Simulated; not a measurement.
# LuBi2ClO4 (element-swapped structure): how the settings move a single-point run

Question: which choices in the input matter for LuBi2ClO4 (element-swapped structure)?

Computed with an electronic-structure code (reference: DFT r2SCAN, plane waves, PAW, scalar-relativistic, no spin polarisation, unless a step's input says otherwise).

## (1) The system as given

The structure is tetragonal, space group P4/mmm (No. 123). Conventional cell: a = 3.829 Å, b = 3.829 Å, c = 8.857 Å, α = 90.00°, β = 90.00°, γ = 90.00°. Around Cl (site symmetry 4/mmm) lie 8 Bi at 3.33 Å. Bi (site symmetry 4mm) has 4 O at 2.23 Å as nearest neighbours. Around O (site symmetry 2mm) lie 2 Bi at 2.23 Å and 2 Lu at 2.34 Å. Around Lu (site symmetry 4/mmm) lie 8 O at 2.34 Å.

Structure file:

```cif
data_structure
_symmetry_space_group_name_H-M 'P4/mmm'
_symmetry_Int_Tables_number 123
_cell_length_a 3.8285
_cell_length_b 3.8285
_cell_length_c 8.8571
_cell_angle_alpha 90.000
_cell_angle_beta 90.000
_cell_angle_gamma 90.000
_cell_volume 129.82
loop_
_atom_site_label
_atom_site_type_symbol
_atom_site_symmetry_multiplicity
_atom_site_Wyckoff_symbol
_atom_site_fract_x
_atom_site_fract_y
_atom_site_fract_z
_atom_site_occupancy
Cl1 Cl 1 b 0.00000 0.00000 0.50000 1
Bi1 Bi 2 h 0.50000 0.50000 0.71970 1
O1 O 4 i 0.50000 0.00000 0.84900 1
Lu1 Lu 1 a 0.00000 0.00000 0.00000 1
```

## (2) Baseline

input.yaml reads:

```yaml
crystal:
  lattice:
    - [3.82851, 0.0, 0.0]
    - [0.0, 3.82851, 0.0]
    - [0.0, 0.0, 8.857149]
  atoms:
    - { symbol: Cl, position: [0.0, 0.0, 0.5] }
    - { symbol: Bi, position: [0.5, 0.5, 0.7197] }
    - { symbol: Bi, position: [0.5, 0.5, 0.2803] }
    - { symbol: O, position: [0.5, 0.0, 0.849] }
    - { symbol: O, position: [0.0, 0.5, 0.849] }
    - { symbol: O, position: [0.5, 0.0, 0.151] }
    - { symbol: O, position: [0.0, 0.5, 0.151] }
    - { symbol: Lu, position: [0.0, 0.0, 0.0] }
  symmetry: { tolerance: 0.0003 }
kpoints:
  mp_grid: { grid: [5, 5, 2], shift: [0, 0, 0] }
magnetization:
  spin_polarized: false
scf:
  occupations: { method: gaussian, width: 0.017 }
hamiltonian:
  pseudopotentials: { kind: paw }
  xc: r2scan
basis:
  ecutwfc: 500
output:
  forces: true
  stress: true
  eigenvalues: true
```

On the command line:

```sh
> dft run input.yaml --threads 1 --pin off --max-ram 2560MiB --backend cpu --events-out ev --progress --plain --runs-dir out
```

Log, cut to the lines that bear on the results:

```text
Warning: RAYON_NUM_THREADS=1 ignored (pool sized by the plan → 1); use --threads N
[...]
Pseudopotentials: kind: paw
Pseudopotential: Cl, paw, valence charge 7, recommended cutoff 500 eV (meta_gga), Cl.paw
Pseudopotential: Bi, paw, valence charge 15, recommended cutoff 500 eV (meta_gga), Bi.paw
Pseudopotential: O, paw, valence charge 6, recommended cutoff 500 eV (meta_gga), O.paw
Pseudopotential: Lu, paw, valence charge 25, recommended cutoff 500 eV (meta_gga), Lu.paw
Functional definition: r2SCAN
[...]
Crystal: 8 atoms, lattice volume = 129.824 Å³
Basis set: ecut = 500 eV, 3265 PW (Γ), exchange–correlation on 120×120×288 points (64 copies of the dense FFT grid, shifted against one another)
Bands: 52, of which v1, the nominal top of the filled ones, is band 43 counted from 1 (42 counted from 0)
Symmetry: 16 space group operations
Space group: P4/mmm (ITA 123), of the structure as read, at distance tolerance 1.5e-3 Å
k-points: 12 of 50
[...]
SCF iter   1: F=—  HF=-42930.816284 eV  |F-HF|=—  |Δ(HF+E_count)|=         —  Δρ=8.37e-3  dr2=8.23e-2  dr2_τ=2.63e-1  ethr=1.77e-3  ⟨swp⟩=6.8  Hψ=2577  notcnv=0
[...]
SCF iter   8: F=-42930.940141 eV  HF=-42930.940141 eV  |F-HF|=2.95e-9  |Δ(HF+E_count)|=   4.16e-7  Δρ=3.28e-6  dr2=1.66e-8  dr2_τ=2.52e-9  ethr=1.16e-10  ⟨swp⟩=7.7  Hψ=3435  notcnv=0
[...]
SCF converged after 8 iterations
Free energy (F): -42930.940141 eV
[...]
E sigma→0 (E₀):  -42930.940141 eV
Fermi energy:    10.491547 eV
[...]
--- Forces (eV/Å), atoms counted from 1 ---
  atom   1  Cl    -0.00000000     0.00000000     0.00000000
  atom   2  Bi    -0.00000000     0.00000000     0.55789223
  atom   3  Bi     0.00000000     0.00000000    -0.55789223
  atom   4  O      0.00000000     0.00000000    -0.26147239
  atom   5  O      0.00000000     0.00000000    -0.26147239
  atom   6  O      0.00000000     0.00000000     0.26147239
  atom   7  O     -0.00000000     0.00000000     0.26147239
  atom   8  Lu    -0.00000000     0.00000000     0.00000000
[...]
--- Stress (GPa, compression-positive) ---
       -0.297250       0.000000      -0.000000
        0.000000      -0.297250      -0.000000
       -0.000000      -0.000000      -0.094799
  P = ⅓ Tr σ = -0.2298 GPa (-2.298 kbar)
--- Band table (eV; the first three rows and the last of 12) ---
[...]
```

Run time: 17 s. Hardware: 1 thread of Arm Neoverse V1, shared host; peak memory 0.71 GiB.

## (3) Changed: occupations.method methfessel_paxton, occupations.width 0.005

Edit input.yaml of step 2 so:

```diff
@@ -20,3 +20,3 @@
 scf:
-  occupations: { method: gaussian, width: 0.017 }
+  occupations: { method: methfessel_paxton, width: 0.005 }
 hamiltonian:
```

On the command line:

```sh
> dft run input.yaml --threads 1 --pin off --max-ram 2560MiB --backend cpu --events-out ev --progress --plain --runs-dir out
```

Log, cut to the lines that bear on the results:

```text
Warning: RAYON_NUM_THREADS=1 ignored (pool sized by the plan → 1); use --threads N
[...]
[... 6 set-up lines as earlier in the session ...]
[...]
Crystal: 8 atoms, lattice volume = 129.824 Å³
Basis set: ecut = 500 eV, 3265 PW (Γ), exchange–correlation on 120×120×288 points (64 copies of the dense FFT grid, shifted against one another)
Bands: 52, of which v1, the nominal top of the filled ones, is band 43 counted from 1 (42 counted from 0)
[... 1 set-up line as earlier in the session ...]
[...]
Fermi energy:    10.491452 eV
Step filling:    the computed levels leave a gap of 1.9269 eV = 385.4 smearing widths at the electron count; against every level under it full and every level over it empty, smearing changes F+E_penalty+E_count by +0.00e0 meV and its σ→0 estimate by +0.00e0 meV
[...]
--- Forces (eV/Å), atoms counted from 1 ---
  atom   1  Cl    -0.00000000     0.00000000     0.00000000
  atom   2  Bi    -0.00000000     0.00000000     0.55789225
  atom   3  Bi     0.00000000     0.00000000    -0.55789225
  atom   4  O      0.00000000     0.00000000    -0.26147237
  atom   5  O     -0.00000000     0.00000000    -0.26147237
  atom   6  O     -0.00000000     0.00000000     0.26147237
  atom   7  O      0.00000000     0.00000000     0.26147237
  atom   8  Lu    -0.00000000     0.00000000     0.00000000
[...]
--- Stress (GPa, compression-positive) ---
       -0.297250       0.000000       0.000000
        0.000000      -0.297250       0.000000
        0.000000       0.000000      -0.094800
  P = ⅓ Tr σ = -0.2298 GPa (-2.298 kbar)
--- Band table (eV; the first three rows and the last of 12) ---
[...]
```

Wall time 17 s (1 thread of Arm Neoverse V1, shared host); peak memory 0.71 GiB.

The changed input (smearing) leaves the energy the same to the digits printed.

## (4) Changing settings: dispersion d4, xc_grid 4

Edit input.yaml of step 2 so:

```diff
@@ -24,4 +24,6 @@
   xc: r2scan
+  dispersion: d4
 basis:
   ecutwfc: 500
+  xc_grid: 4
 output:
```

On the command line:

```sh
> dft run input.yaml --threads 1 --pin off --max-ram 2560MiB --backend cpu --events-out ev --progress --plain --runs-dir out
```

Log, cut to the lines that bear on the results:

```text
Warning: RAYON_NUM_THREADS=1 ignored (pool sized by the plan → 1); use --threads N
[...]
[... 6 set-up lines as earlier in the session ...]
[...]
Crystal: 8 atoms, lattice volume = 129.824 Å³
Basis set: ecut = 500 eV, 3265 PW (Γ), exchange–correlation on 120×120×288 points (64 copies of the dense FFT grid, shifted against one another)
Bands: 52, of which v1, the nominal top of the filled ones, is band 43 counted from 1 (42 counted from 0)
[... 1 set-up line as earlier in the session ...]
[...]
SCF converged after 8 iterations
Free energy (F): -42931.770344 eV
[...]
E sigma→0 (E₀):  -42931.770344 eV
Fermi energy:    10.491547 eV
[...]
--- Forces (eV/Å), atoms counted from 1 ---
  atom   1  Cl    -0.00000000     0.00000000     0.00000000
  atom   2  Bi    -0.00000000     0.00000000     0.57538842
  atom   3  Bi     0.00000000     0.00000000    -0.57538842
  atom   4  O     -0.00000000     0.00000000    -0.25869981
  atom   5  O      0.00000000     0.00000000    -0.25869981
  atom   6  O      0.00000000     0.00000000     0.25869981
  atom   7  O     -0.00000000     0.00000000     0.25869981
  atom   8  Lu    -0.00000000     0.00000000     0.00000000
[...]
--- Stress (GPa, compression-positive) ---
       -1.269581       0.000000      -0.000000
        0.000000      -1.269581      -0.000000
       -0.000000      -0.000000      -1.066552
  P = ⅓ Tr σ = -1.2019 GPa (-12.019 kbar)
--- Band table (eV; the first three rows and the last of 12) ---
[...]
```

Run time: 17 s. Hardware: 1 thread of Arm Neoverse V1, shared host; peak memory 0.71 GiB.

The energy moves by -103.8 meV/atom, nearly all of it the dispersion term itself (-103.8 meV/atom); that offset belongs to the model and is no gain or loss of stability; the pressure goes from -0.2 to -1.2 GPa.

## (5) Variant: n_extra_bands 8, xc pbesol

Edit input.yaml of step 2 so:

```diff
@@ -21,5 +21,6 @@
   occupations: { method: gaussian, width: 0.017 }
+  n_extra_bands: 8
 hamiltonian:
   pseudopotentials: { kind: paw }
-  xc: r2scan
+  xc: pbesol
 basis:
```

On the command line:

```sh
> dft run input.yaml --threads 1 --pin off --max-ram 2560MiB --backend cpu --events-out ev --progress --plain --runs-dir out
```

Log, cut to the lines that bear on the results:

```text
Warning: RAYON_NUM_THREADS=1 ignored (pool sized by the plan → 1); use --threads N
scf.n_extra_bands = 8 over 43 filled bands (N_el = 86.0): the run solves 51 bands
[...]
[... 1 set-up line as earlier in the session ...]
Pseudopotential: Cl, paw, valence charge 7, recommended cutoff 420 eV (normal), Cl.paw
Pseudopotential: Bi, paw, valence charge 15, recommended cutoff 420 eV (normal), Bi.paw
Pseudopotential: O, paw, valence charge 6, recommended cutoff 420 eV (normal), O.paw
Pseudopotential: Lu, paw, valence charge 25, recommended cutoff 420 eV (normal), Lu.paw
Functional definition: PBEsol
[...]
Crystal: 8 atoms, lattice volume = 129.824 Å³
Basis set: ecut = 500 eV, 3265 PW (Γ), exchange–correlation on 60×60×144 points (8 copies of the dense FFT grid, shifted against one another)
Bands: 51, of which v1, the nominal top of the filled ones, is band 43 counted from 1 (42 counted from 0)
[... 1 set-up line as earlier in the session ...]
[...]
SCF iter   8: F=-42405.968728 eV  HF=-42405.968728 eV  |F-HF|=3.23e-8  |Δ(HF+E_count)|=   5.72e-7  Δρ=4.34e-6  dr2=2.63e-8  ethr=1.16e-10  ⟨swp⟩=11.7  Hψ=3453  notcnv=0
[...]
SCF converged after 8 iterations
Free energy (F): -42405.968728 eV
[...]
E sigma→0 (E₀):  -42405.968728 eV
Fermi energy:    10.392766 eV
[...]
--- Forces (eV/Å), atoms counted from 1 ---
  atom   1  Cl    -0.00000000     0.00000000     0.00000000
  atom   2  Bi    -0.00000000     0.00000000     0.30400753
  atom   3  Bi     0.00000000     0.00000000    -0.30400753
  atom   4  O     -0.00000000     0.00000000    -0.12386364
  atom   5  O     -0.00000000     0.00000000    -0.12386364
  atom   6  O      0.00000000     0.00000000     0.12386364
  atom   7  O      0.00000000     0.00000000     0.12386364
  atom   8  Lu    -0.00000000     0.00000000     0.00000000
[...]
--- Stress (GPa, compression-positive) ---
       -1.441484       0.000000      -0.000000
        0.000000      -1.441484       0.000000
       -0.000000       0.000000      -1.368413
  P = ⅓ Tr σ = -1.4171 GPa (-14.171 kbar)
--- Band table (eV; the first three rows and the last of 12) ---
[...]
```

It took 8.2 s on 1 thread of Arm Neoverse V1, shared host; peak memory 0.45 GiB.

After a change of functional the difference of the totals has no physical meaning; the pressure goes from -0.2 to -1.4 GPa, the gap on the mesh goes from 1.93 to 1.35 eV and the largest force goes from 0.56 to 0.30 eV/Å. At this fixed cell a lower pressure means that this functional prefers a smaller volume than the reference. Cost: 8.2 s against 17 s.

## (6) Variant: chi_scale 0.0, xc_grid 3

Edit input.yaml of step 2 so:

```diff
@@ -21,2 +21,3 @@
   occupations: { method: gaussian, width: 0.017 }
+  initial_density: { chi_scale: 0.0 }
 hamiltonian:
@@ -26,2 +27,3 @@
   ecutwfc: 500
+  xc_grid: 3
 output:
```

On the command line:

```sh
> dft run input.yaml --threads 1 --pin off --max-ram 2560MiB --backend cpu --events-out ev --progress --plain --runs-dir out
```

Log, cut to the lines that bear on the results:

```text
Warning: RAYON_NUM_THREADS=1 ignored (pool sized by the plan → 1); use --threads N
[...]
[... 6 set-up lines as earlier in the session ...]
[...]
Crystal: 8 atoms, lattice volume = 129.824 Å³
Basis set: ecut = 500 eV, 3265 PW (Γ), exchange–correlation on 90×90×216 points (27 copies of the dense FFT grid, shifted against one another)
Bands: 52, of which v1, the nominal top of the filled ones, is band 43 counted from 1 (42 counted from 0)
[... 1 set-up line as earlier in the session ...]
[...]
SCF converged after 10 iterations
Free energy (F): -42930.940162 eV
[...]
E sigma→0 (E₀):  -42930.940162 eV
Fermi energy:    10.491552 eV
[...]
--- Forces (eV/Å), atoms counted from 1 ---
  atom   1  Cl    -0.00000000     0.00000000     0.00000000
  atom   2  Bi    -0.00000000     0.00000000     0.55790071
  atom   3  Bi     0.00000000     0.00000000    -0.55790071
  atom   4  O      0.00000000     0.00000000    -0.26147147
  atom   5  O     -0.00000000     0.00000000    -0.26147147
  atom   6  O     -0.00000000     0.00000000     0.26147147
  atom   7  O      0.00000000     0.00000000     0.26147147
  atom   8  Lu    -0.00000000     0.00000000     0.00000000
[...]
--- Stress (GPa, compression-positive) ---
       -0.296991       0.000000      -0.000000
        0.000000      -0.296991      -0.000000
       -0.000000      -0.000000      -0.094841
  P = ⅓ Tr σ = -0.2296 GPa (-2.296 kbar)
--- Band table (eV; the first three rows and the last of 12) ---
[...]
```

Wall time 16 s (1 thread of Arm Neoverse V1, shared host); peak memory 0.54 GiB.

Changing the start and numerical grids leaves the energy as it was (0.0 meV/atom).

## (7) All runs together

| run | ending | energy change | pressure (GPa) | gap (eV) | force (eV/Å) | cycles | time |
| --- | --- | --- | --- | --- | --- | --- | --- |
| reference | converged | 0 | -0.2 | 1.93 | 0.56 | 8 | 17 s |
| 1: occupations.method methfessel_paxton, occupations.width 0.005 | converged | 0.0 meV/atom (σ→0) | -0.2 | 1.93 | 0.56 | 8 | 17 s |
| 2: dispersion d4, xc_grid 4 | converged | -103.8 meV/atom (offset of the dispersion model) | -1.2 | 1.93 | 0.58 | 8 | 17 s |
| 3: n_extra_bands 8, xc pbesol | converged | not comparable | -1.4 | 1.35 | 0.30 | 8 | 8.2 s |
| 4: chi_scale 0.0, xc_grid 3 | converged | 0.0 meV/atom | -0.2 | 1.93 | 0.56 | 10 | 16 s |

Residual by cycle in the longest SCF loop of each run; runs are numbered as in the table. The quantity is the density residual dr2, in eV.

| cycle | reference | run 1 | run 2 | run 3 | run 4 |
| --- | --- | --- | --- | --- | --- |
| 1 | 0.0823 | 0.0823 | 0.0823 | 0.232 | 35.2 |
| 2 | 0.0198 | 0.0198 | 0.0198 | 0.0208 | 1.79 |
| 3 | 0.00745 | 0.00745 | 0.00745 | 0.00215 | 0.64 |
| 4 | 0.00119 | 0.00119 | 0.00119 | 1.6e-4 | 0.0193 |
| 5 | 5.1e-5 | 5.1e-5 | 5.1e-5 | 4.5e-5 | 0.00449 |
| 6 | 3.1e-5 | 3.1e-5 | 3.1e-5 | 4.7e-6 | 9.3e-4 |
| 7 | 3.1e-6 | 3.1e-6 | 3.1e-6 | 4.9e-7 | 1.0e-4 |
| 8 | 1.7e-8 | 1.7e-8 | 1.7e-8 | 2.6e-8 | 4.2e-6 |
| 9 | - | - | - | - | 1.2e-7 |
| 10 | - | - | - | - | 8.4e-9 |

What this shows: Of the converged runs whose energies compare with the reference's, none moves it noticeably. The pressure spans -1.4 to -0.2 GPa over the reference and the converged variants. The gap spans 1.35 to 1.93 eV over the reference and the converged variants. Of the variants the dearest is «dispersion d4, xc_grid 4» (17 s), the cheapest «n_extra_bands 8, xc pbesol» (8.2 s), on a shared host. The gap of the reference lacks spin-orbit coupling, though the cell holds Lu and Bi.

Caveats on the reference run: spin-orbit coupling, which can shrink the gap with elements this heavy, is left out; the structure is made up and not relaxed.

These are semilocal Kohn-Sham gaps, which aren't the measured quantity. Such gaps usually fall short of the measured ones; spin-orbit coupling, left out here, narrows gaps with Bi, so the two errors partly cancel.
